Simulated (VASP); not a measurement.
# AlGaN2 (P4/mmm) in VASP: a series of runs

Runs on AlGaN2. Level: PBE. Tasks: relaxation of cell and atoms.

Everything below comes from runs of VASP 6.6.1. Logs are shortened: lines on timing, memory, paths and dates and some standing lists are left out, and cuts for length are marked.

### 1 Starting point

The structure is tetragonal, space group P4/mmm (No. 123). Conventional cell: a = 3.392 Å, b = 3.392 Å, c = 4.613 Å, α = 90.00°, β = 90.00°, γ = 90.00°. Around Al (site symmetry 4/mmm) lie 6 N at 2.31 to 2.40 Å. Around Ga (site symmetry 4/mmm) lie 6 N at 2.31 to 2.40 Å. N (site symmetry 4/mmm) has 2 Ga at 2.31 Å and 4 Al at 2.40 Å as nearest neighbours. N (site symmetry 4/mmm) is surrounded by 2 Al at 2.31 Å and 4 Ga at 2.40 Å.

The cell was built by a generator and needn't be a form met in nature.

### 2 Relaxation of cell and atoms, PBE

INCAR reads:

```
SYSTEM = AlGaN2
PREC = Normal ; ENCUT = 520
EDIFF = 1E-4 ; ISMEAR = 0
SIGMA = 0.15 ; LREAL = .FALSE.
LASPH = .TRUE. ; NELM = 60
ALGO = Fast ; ISIF = 3
LWAVE = .FALSE. ; LCHARG = .FALSE.
GGA = PE ; IBRION = 2
NSW = 24 ; EDIFFG = -0.08
KPAR = 4
```

KPOINTS reads:

```
regular mesh
0
G
  5 5 4
  0 0 0
```

POSCAR reads:

```
AlGaN2
1.0
    3.3924428400      0.0000000000      0.0000000000
    0.0000000000      3.3924428400      0.0000000000
    0.0000000000      0.0000000000      4.6132133600
Al Ga N
1 1 2
Direct
    0.5000000000      0.5000000000      0.5000000000
    0.0000000000      0.0000000000      0.0000000000
    0.0000000000      0.0000000000      0.5000000000
    0.5000000000      0.5000000000      0.0000000000
```

Potentials or basis: VASP PAW PBE potentials, release 64 (Al, Ga_d, N).

Run with:

```
$ cat potpaw_PBE.64/Al/POTCAR potpaw_PBE.64/Ga_d/POTCAR potpaw_PBE.64/N/POTCAR > POTCAR
$ mpirun -np 4 vasp_std > vasp.out
```

OUTCAR:

```text
SYSTEM = AlGaN2
   PREC = Normal
   ENCUT = 520
   EDIFF = 1E-4
   ISMEAR = 0
   LREAL = .FALSE.
   LASPH = .TRUE.
   NELM = 60
   ISIF = 3
   GGA = PE
   IBRION = 2
   NSW = 24
   EDIFFG = -0.08

 ion  position               nearest neighbor table
   1  0.500  0.500  0.500-   4 2.31   4 2.31   3 2.40   3 2.40   3 2.40   3 2.40
   2  0.000  0.000  0.000-   3 2.31   3 2.31
   3  0.000  0.000  0.500-   2 2.31   2 2.31   1 2.40   1 2.40   1 2.40   1 2.40
   4  0.500  0.500  0.000-   1 2.31   1 2.31

  LATTYP: Found a simple tetragonal cell.
 ALAT       =     3.3924428400
 C/A-ratio  =     1.3598499894

  Lattice vectors:

 A1 = (   3.3924428400,   0.0000000000,   0.0000000000)
 A2 = (   0.0000000000,   3.3924428400,   0.0000000000)
 A3 = (   0.0000000000,   0.0000000000,   4.6132133600)

Analysis of symmetry for initial positions (statically):
=====================================================================
 Subroutine PRICEL returns:
 Original cell was already a primitive cell.

 Routine SETGRP: Setting up the symmetry group for a
 simple tetragonal supercell.

 Subroutine GETGRP returns: Found 16 space group operations
 (whereof 16 operations were pure point group operations)
 out of a pool of 16 trial point group operations.

The static configuration has the point symmetry D_4h.

Analysis of symmetry for dynamics (positions and initial velocities):
=====================================================================
 Subroutine PRICEL returns:
 Original cell was already a primitive cell.

 Routine SETGRP: Setting up the symmetry group for a
 simple tetragonal supercell.

 Subroutine GETGRP returns: Found 16 space group operations
 (whereof 16 operations were pure point group operations)
 out of a pool of 16 trial point group operations.

The dynamic configuration has the point symmetry D_4h.

 Subroutine INISYM returns: Found 16 space group operations
 (whereof 16 operations are pure point group operations),
 and found     1 'primitive' translations

----------------------------------------------------------------------------------------

                                     Primitive cell

  volume of cell :      53.0919

  direct lattice vectors                    reciprocal lattice vectors
     3.392442840  0.000000000  0.000000000     0.294772837  0.000000000  0.000000000
     0.000000000  3.392442840  0.000000000     0.000000000  0.294772837  0.000000000
     0.000000000  0.000000000  4.613213360     0.000000000  0.000000000  0.216768643
[... 87 lines left out ...]
   ISIF   =      3    stress and relaxation
   ISYM   =      2    0-nonsym 1-usesym 2-fastsym
   POTIM  = 0.5000    time-step for ionic-motion
   TEBEG  =    0.0;   TEEND  =   0.0 temperature during run
   PSTRESS=    0.0 pullay stress
   NELECT =      26.0000    total number of electrons
   NUPDOWN=      -1.0000    fix difference up-down
   EMIN   =  10.00;   EMAX   =-10.00  energy-range for DOS
   EFERMI =   0.00;   METHOD = LEGACY
   ISMEAR =     0;   SIGMA  =   0.15  broadening in eV -4-tet -1-fermi 0-gaus
   EFERMI_NEDOS =   21; number of points for ismear=-14 and -15
   IALGO  =     68    algorithm
   IMIX   =      4    mixing-type and parameters
     AMIX     =   0.40;   BMIX     =  1.00
     AMIX_MAG =   1.60;   BMIX_MAG =  1.00
  volume/ion in A,a.u.               =      13.27        89.57
  Fermi-wavevector in a.u.,A,eV,Ry     =   1.290396  2.438495 22.655365  1.665122
  Thomas-Fermi vector in A             =   2.422230
   LORBIT       =      0    0 simple, 1 ext, 2 COOP (PROOUT), +10 PAW based schemes
   GGA     = PE    functional components
   LHFCALC =     F    Hartree Fock is set to
   AEXX    =    0.0000 exact exchange contribution
   IVDW    =     0    specifies the selected vdW correction
   LEPSILON=     F    determine dielectric tensor
   LRPA    =     F    only Hartree local field effects (RPA)
 conjugate gradient relaxation of ions
 non-spin polarized calculation
 RMM-DIIS sequential band-by-band and
 Gauss-broadening in eV      SIGMA  =   0.15
  energy-cutoff  :      520.00
  volume of cell :       53.09
 maximum number of plane-waves:      1465
   NGX = 13   NGY = 13   NGZ = 17

--------------------------------------- Ionic step        1  -------------------------------------------

 number of electron      26.0000066 magnetization

 Free energy of the ion-electron system (eV)
  ---------------------------------------------------
  ext. energy  EPLUGINS =         0.00000000
  ---------------------------------------------------
  free energy    TOTEN  =       -22.85077672 eV

  energy without entropy =      -22.84036557  energy(sigma->0) =      -22.84557115

------------------------ aborting loop because EDIFF is reached ----------------------------------------

  FORCE on cell =-STRESS in cart. coord.  units (eV):
  Direction    XX          YY          ZZ          XY          YZ          ZX
  --------------------------------------------------------------------------------------
  -------------------------------------------------------------------------------------
  Total      -11.8484255    -11.8484255    -12.8419910      0.0000000      0.0000000      0.0000000
  in kB     -357.5547940   -357.5547940   -387.5380290      0.0000000      0.0000000      0.0000000
  external PRESSURE =    -367.5492057 kB  Pullay stress =       0.0000000 kB
[... 25 lines left out ...]
--------------------------------------- Ionic step        2  -------------------------------------------

 number of electron      26.0000008 magnetization

 E-fermi :  13.8456     XC(G=0): -13.1107

 val. band max:       13.6455735066   @ k =   0.2000   0.0000   0.0000
 cond. band min:      13.9602695870   @ k =   0.4000   0.4000   0.2500
 fundamental gap:      0.3146960804
 Fermi energy:        13.8456145657

 k-point     1 :       0.0000    0.0000    0.0000
  band No.  band energies     occupation
      1      -8.3347      2.00000
      2      -6.7996      2.00000
      3      -5.7809      2.00000
      4      -5.6819      2.00000
      5      -5.6819      2.00000
      6      -5.5198      2.00000
[... 576 lines left out ...]
--------------------------------------- Ionic step        8  -------------------------------------------

 number of electron      25.9999968 magnetization

 Free energy of the ion-electron system (eV)
  ---------------------------------------------------
  ext. energy  EPLUGINS =         0.00000000
  ---------------------------------------------------
  free energy    TOTEN  =       -25.58818756 eV

  energy without entropy =      -25.58818756  energy(sigma->0) =      -25.58818756

 E-fermi :   9.1781     XC(G=0): -12.5466

 val. band max:        8.4369110113   @ k =   0.2000   0.2000   0.5000
 cond. band min:      10.2607331571   @ k =   0.0000   0.0000   0.0000
 fundamental gap:      1.8238221458
 Fermi energy:         9.1781492555

 k-point     1 :       0.0000    0.0000    0.0000
  band No.  band energies     occupation
      1      -8.6463      2.00000
      2      -6.5761      2.00000
      3      -5.4103      2.00000
      4      -5.1545      2.00000
      5      -5.1545      2.00000
      6      -5.1452      2.00000
[... 380 lines left out ...]
  FREE ENERGIE OF THE ION-ELECTRON SYSTEM (eV)
  ---------------------------------------------------
  free  energy   TOTEN  =       -25.5881875611 eV

  energy  without entropy=      -25.5881875611  energy(sigma->0) =      -25.58818756

 reached required accuracy - stopping structural energy minimisation
```

OSZICAR:

```text
N       E                     dE             d eps       ncg     rms          rms(c)
DAV:   1     0.151899132041E+03    0.15190E+03   -0.13080E+04   628   0.206E+03
DAV:   2    -0.943698983927E+01   -0.16134E+03   -0.15755E+03   748   0.377E+02
DAV:   3    -0.256320736855E+02   -0.16195E+02   -0.15895E+02   778   0.109E+02
[... 95 lines left out ...]
DAV:   1    -0.256570158406E+02   -0.78511E-01   -0.24291E+00   726   0.156E+01    0.154E+00
RMM:   2    -0.256103234954E+02    0.46692E-01   -0.80514E-02   705   0.319E+00    0.881E-01
RMM:   3    -0.255880359653E+02    0.22288E-01   -0.36813E-02   696   0.174E+00    0.148E-01
RMM:   4    -0.255881444959E+02   -0.10853E-03   -0.69400E-03   755   0.787E-01    0.829E-02
RMM:   5    -0.255881875611E+02   -0.43065E-04   -0.78144E-04   572   0.309E-01
   8 F= -.25588188E+02 E0= -.25588188E+02  d E =-.377025E-01
```

Wall time 15 s (4 MPI ranks of Intel Xeon 6975P-C (Granite Rapids), shared host); peak memory 0.17 GiB.

What came out:

| Quantity | Value |
| --- | --- |
| Free energy | -25.5882 eV |
| Relaxed volume | 9.13 Å³/atom |
| Relaxed cell | a = 2.957 Å, b = 2.957 Å, c = 4.175 Å, α = 90.00°, β = 90.00°, γ = 90.00° |
| Space group after relaxing (to 0.05 Å) | P4/mmm (No. 123) |
| Energy gained by relaxing | 684.4 meV/atom |
| Ionic steps | 8 |
| Pressure after relaxing | 0.0 GPa |
| Band gap on the k mesh | 1.82 eV, indirect (least direct gap 1.99 eV) |

The path:
```tsv
step	energy change (eV)	largest force (eV/Å)	pressure (GPa)	volume (Å³)
1	0.0000	0.0000	-36.75	53.09
2	1.9276	0.0000	38.55	32.96
3	-2.4860	0.0000	-18.15	40.18
4	-2.6875	0.0000	-5.38	37.46
5	-2.7015	0.0000	0.08	36.61
6	-2.6997	0.0000	-2.29	36.91
7	-2.7278	0.0000	-0.93	36.71
8	-2.7374	0.0000	-0.02	36.52
```

Final structure:
```cif
data_structure
_symmetry_space_group_name_H-M 'P 1'
_symmetry_Int_Tables_number 1
_cell_length_a 2.9575
_cell_length_b 2.9575
_cell_length_c 4.1754
_cell_angle_alpha 90.000
_cell_angle_beta 90.000
_cell_angle_gamma 90.000
_cell_volume 36.52
loop_
_atom_site_label
_atom_site_type_symbol
_atom_site_fract_x
_atom_site_fract_y
_atom_site_fract_z
_atom_site_occupancy
Al1 Al 0.50000 0.50000 0.50000 1
Ga1 Ga 0.00000 0.00000 0.00000 1
N1 N 0.00000 0.00000 0.50000 1
N2 N 0.50000 0.50000 0.00000 1
```

Caveat: the volume moved by over 15 % at a fixed basis, so the end points are rough; an odd mesh through Γ misses points on the zone boundary, where band edges often lie; the relaxation stopped at a loose force limit of 0.08 eV/Å, so its end isn't a converged minimum.

### 3 Relaxation of cell and atoms, PBE

This run uses another cell than the first one, of 16.45 Å³/atom, 1.239 times its volume.

INCAR is that of step 2.

KPOINTS reads:

```
regular mesh
0
G
  4 5 5
  0 0 0
```

POSCAR reads:

```
AlGaN2
1.0
    4.1735148600      0.0000000000      0.0000000000
    0.0000000000      1.5914048400      4.9540237500
    0.0000000000     -1.5914048400      4.9540237500
Al Ga N
1 1 2
Direct
    0.0000000000      0.1379774800      0.1379774800
    0.5000000000      0.8555880000      0.8555880000
    0.0000000000      0.4209100000      0.4209100000
    0.5000000000      0.5855265000      0.5855265000
```

Potentials or basis: VASP PAW PBE potentials, release 64 (Al, Ga_d, N).

Run with:

```
$ cat potpaw_PBE.64/Al/POTCAR potpaw_PBE.64/Ga_d/POTCAR potpaw_PBE.64/N/POTCAR > POTCAR
$ mpirun -np 4 vasp_std > vasp.out
```

Wall time 73 s (4 MPI ranks of Intel Xeon 6975P-C (Granite Rapids), shared host); peak memory 0.2 GiB.

The run converged. Its results:

```
Free energy                            : -24.6416 eV
Relaxed volume                         : 11.14 Å³/atom
Relaxed cell                           : a = 2.850 Å, b = 5.701 Å, c = 5.701 Å, α = 28.75°, β = 90.00°, γ = 90.00°
Space group after relaxing (to 0.05 Å) : Amm2 (No. 38)
Energy gained by relaxing              : 1899.9 meV/atom
Ionic steps                            : 24
Pressure after relaxing                : -0.2 GPa
Largest force after relaxing           : 0.075 eV/Å
Band gap on the k mesh                 : 1.02 eV, indirect (least direct gap 2.33 eV)
```

Forces in eV/Å, atoms in the order of the input:
```
Al   0.000  0.000  0.075
Ga   0.000  0.000 -0.054
N    0.000  0.000 -0.049
N    0.000  0.000  0.029
```

Stress tensor (GPa, compression positive):
```
-0.94  0.00  0.00
 0.00 -0.03  0.00
 0.00  0.00  0.35
```

The path:
```tsv
step	energy change (eV)	largest force (eV/Å)	pressure (GPa)	volume (Å³)
1	0.0000	1.7778	-25.50	65.81
2	-3.2945	4.3224	-14.53	43.83
3	163.1757	6.9190	618.37	20.80
4	-3.5718	4.6496	-9.34	41.89
5	-4.0835	5.5962	8.92	37.56
6	-5.1623	1.2740	55.49	31.47
7	-5.4054	2.1393	36.89	32.94
8	-6.4299	2.2769	-4.01	39.57
9	-6.4936	1.8292	0.90	38.15
10	-7.0236	1.4783	-1.63	39.31
11	-7.1794	1.1452	-0.58	40.15
12	-7.3600	0.8317	6.22	40.61
13	-7.3666	0.7795	5.04	40.56
14	-7.4611	0.9098	-2.80	42.82
15	-7.4718	0.9443	-5.96	43.87
16	-7.5360	0.7436	-3.90	44.17
17	-7.5742	0.4012	-1.88	44.50
18	-7.5775	0.4019	-1.08	44.65
19	-7.5777	0.3377	-1.01	44.62
20	-7.5911	0.2191	0.68	44.40
21	-7.5944	0.1576	0.96	44.29
22	-7.5933	0.0837	3.13	44.06
23	-7.5952	0.1580	1.71	44.20
24	-7.5996	0.0749	-0.21	44.56
```

Final structure:
```
Al Ga N
1.0
     2.84990    0.00000    0.00000
     0.00000    1.41539    5.52288
     0.00000   -1.41539    5.52288
Al Ga N
1 1 2
Direct
  0.00000 0.15872 0.15872
  0.50000 0.84613 0.84613
  0.00000 0.34698 0.34698
  0.50000 0.64817 0.64817
```

Levels at points of the mesh, in eV from the valence-band top:
```tsv
k point	band 11	band 12	band 13	band 14	band 15	band 16
(0.00, 0.00, 0.00)	-1.48	-1.01	-0.99	1.34	4.55	7.35
(0.50, 0.00, 0.00)	-2.55	-0.82	0.00	5.00	5.14	6.85
```

Caveat: the volume moved by over 15 % at a fixed basis, so the end points are rough; an odd mesh through Γ misses points on the zone boundary, where band edges often lie; the relaxation stopped at a loose force limit of 0.08 eV/Å, so its end isn't a converged minimum.

### 4 Relaxation of cell and atoms, PBE

INCAR is that of step 3.

KPOINTS reads:

```
regular mesh
0
G
  4 4 4
  0 0 0
```

POSCAR reads:

```
AlGaN2
1.0
   -2.9226460800      2.9226460800      3.8228127200
    2.9226460800     -2.9226460800      3.8228127200
    2.9226460800      2.9226460800     -3.8228127200
Al Ga N
2 2 4
Direct
    0.5000000000      0.5000000000      0.0000000000
    0.0000000000      0.0000000000      0.0000000000
    0.2528736800      0.2528736800      0.0000000000
    0.7471263200      0.7471263200      0.0000000000
    0.3401547700      0.3401547700      0.6803095400
    0.6598452300      0.6598452300      0.3196904600
    0.3401547700      0.6598452300      0.0000000000
    0.6598452300      0.3401547700      0.0000000000
```

Run with:

```
$ cat potpaw_PBE.64/Al/POTCAR potpaw_PBE.64/Ga_d/POTCAR potpaw_PBE.64/N/POTCAR > POTCAR
$ mpirun -np 4 vasp_std > vasp.out
```

Wall time 2.6 min (4 MPI ranks of Intel Xeon 6975P-C (Granite Rapids), shared host); peak memory 0.22 GiB.

It converged, with:

```
Free energy                            : -38.7986 eV
Relaxed volume                         : 17.10 Å³/atom
Relaxed cell                           : a = 6.256 Å, b = 6.256 Å, c = 6.256 Å, α = 130.91°, β = 130.91°, γ = 71.95°
Space group after relaxing (to 0.05 Å) : P4/mmm (No. 123)
Energy gained by relaxing              : 4759.6 meV/atom
Ionic steps                            : 15
Pressure after relaxing                : 0.0 GPa
Largest force after relaxing           : 0.034 eV/Å
Band gap on the k mesh                 : none (metal or under the smearing width)
```

Forces on the atoms (eV/Å):
```
Al   0.000  0.000  0.000
Al   0.000  0.000  0.000
Ga   0.000  0.000  0.034
Ga   0.000  0.000 -0.034
N   -0.024 -0.024  0.000
N    0.024  0.024  0.000
N    0.024 -0.024  0.000
N   -0.024  0.024  0.000
```

The path:
| step | energy change (eV) | largest force (eV/Å) | pressure (GPa) | volume (Å³) |
| --- | --- | --- | --- | --- |
| 1 | 0.0000 | 36.5371 | 98.53 | 130.62 |
| 2 | 78.3247 | 20.1616 | 1.19 | 426.60 |
| 3 | 200.1287 | 0.8385 | -7.62 | 324.67 |
| 4 | -23.0226 | 2.2679 | -8.76 | 308.79 |
| 5 | -24.9697 | 2.2784 | -8.97 | 253.04 |
| 6 | -26.8032 | 2.0075 | -4.39 | 185.16 |
| 7 | -27.6807 | 1.3736 | 3.62 | 156.31 |
| 8 | -35.7553 | 0.5581 | -13.86 | 172.39 |
| 9 | -35.8517 | 0.5587 | -13.99 | 172.87 |
| 10 | -37.9506 | 0.6199 | 0.22 | 138.31 |
| 11 | -37.9662 | 0.6670 | -1.63 | 140.34 |
| 12 | -37.9646 | 0.6548 | -0.77 | 139.73 |
| 13 | -38.0616 | 0.3465 | 0.34 | 136.83 |
| 14 | -38.0618 | 0.3121 | 0.08 | 136.92 |
| 15 | -38.0769 | 0.0340 | 0.01 | 136.78 |

Final structure:
```
CELL_PARAMETERS angstrom
-2.59882 2.59882 5.06289
2.59882 -2.59882 5.06289
2.59882 2.59882 -5.06289
ATOMIC_POSITIONS crystal
Al 0.50000 0.50000 0.00000
Al 0.00000 0.00000 0.00000
Ga 0.24911 0.24911 0.00000
Ga 0.75089 0.75089 0.00000
N 0.25007 0.25007 0.50015
N 0.74993 0.74993 0.49985
N 0.25007 0.74993 0.00000
N 0.74993 0.25007 0.00000
```

Levels at points of the mesh, in eV from the Fermi level:
| k point | band 23 | band 24 | band 25 | band 26 | band 27 | band 28 | band 29 | band 30 |
| --- | --- | --- | --- | --- | --- | --- | --- | --- |
| (0.00, 0.00, 0.00) | -2.21 | -0.55 | 0.12 | 0.78 | 0.78 | 2.07 | 2.66 | 2.79 |
| (0.50, 0.00, 0.00) | -1.60 | -1.59 | -1.02 | -1.01 | 1.18 | 1.18 | 1.32 | 1.34 |
| (0.50, 0.50, 0.00) | -1.57 | -1.08 | -0.83 | -0.82 | -0.82 | -0.07 | 0.35 | 1.82 |
| (0.50, 0.50, 0.50) | -0.66 | -0.55 | -0.07 | 0.00 | 0.08 | 0.78 | 0.78 | 1.07 |

Caveat: the k mesh is coarse (spacing up to 0.38 Å⁻¹), so the values aren't converged; the relaxation stopped at a loose force limit of 0.08 eV/Å, so its end isn't a converged minimum.

### 5 Overview

```tsv
k mesh	mesh quality	gap on the mesh (eV)	pressure (GPa)	relaxed volume (Å³/atom)	largest force (eV/Å)
5 × 5 × 4	not flagged	1.82	0.0	9.13	-
4 × 5 × 5	not flagged	1.02	-0.2	11.14	0.07
4 × 4 × 4	coarse	none	0.0	17.10	0.03
```

Alike in all rows: task relaxation of cell and atoms; level PBE; potentials or basis VASP PAW PBE potentials, release 64 (Al, Ga_d, N); no spin polarisation; cell relaxed; cutoff (eV) 520; smearing gaussian 0.15 eV.

Caveats: some runs use coarse meshes; the relaxation stopped at a loose force limit of 0.08 eV/Å, so its end isn't a converged minimum; the volume moved by over 15 % at a fixed basis, so the end points are rough (some runs); an odd mesh through Γ misses points on the zone boundary, where band edges often lie (some runs).

Absolute energies hang on the potentials; compare differences alone.
